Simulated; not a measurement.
**Notes on KMnH3**

```
CELL_PARAMETERS angstrom
5.14627 0.00000 0.00000
0.00000 5.99339 0.00000
-2.44380 0.00000 7.53468
ATOMIC_POSITIONS crystal
H 0.90700 0.25000 0.63920
H 0.09300 0.75000 0.36080
K 0.18220 0.75000 0.76900
K 0.81780 0.25000 0.23100
H 0.69690 0.45130 0.82760
H 0.30310 0.95130 0.17240
H 0.30310 0.54870 0.17240
H 0.69690 0.04870 0.82760
Mn 0.76100 0.25000 0.76140
Mn 0.23900 0.75000 0.23860
```

Single point with PBE, no spin polarisation. Cutoff 420 eV, PAW datasets, 7×6×4 Γ-centred k mesh, fermi-dirac filling (width 0.1 eV).

(1) Is it stable against the elements?

(2) What do density and ELF say about some of the short contacts?

(3) Where is the largest force?

(4) Metal or insulator?

(5) Is the cell too large or too small?

Origin: a known structure type with other elements, at an estimated volume, so it need not be a known compound. Caveats: no spin polarisation, so a magnetic state may lie lower; atoms or cell far from equilibrium.

## Answers

(1) 1.02 eV an atom against the elements' usual phases (free molecules for gases, crystals otherwise, with no correction for O₂ or N₂), so at this geometry it isn't bound against them. Relaxing would lower it.

(2) H–Mn at 1.40 Å: least valence density 1.24 e/Å³ and ELF 0.67 there. K–H at 3.11 Å: least valence density 0.03 e/Å³ and ELF 0.02 there, so no covalent bond. K–Mn at 3.64 Å: least valence density 0.04 e/Å³ and ELF 0.04 there, so no covalent bond. Both are smooth PAW fields, read partly inside the augmentation spheres.

(3) The largest is on H6 (and as large on other atoms): 3.47 eV/Å, components (1.10, 2.99, -1.36). It makes 177° with the line to a nearest neighbour, Mn10 at 1.40 Å, pointing away from it.

(4) It is a metal, with about 20 states/eV a cell as the mean within 0.25 eV of the Fermi level, mostly Mn d (87 %).

(5) The pressure is 4.6 GPa (compression positive), so with the atoms held at these fractions the cell would first expand; the forces are large, so a full relaxation may end otherwise. The principal stresses -2.1, 7.9, 8.0 GPa differ, so its shape would change too.

Timing: the run behind this (10 atoms in its input) took 2.6 min on one thread (processor not recorded). The program was a development build.
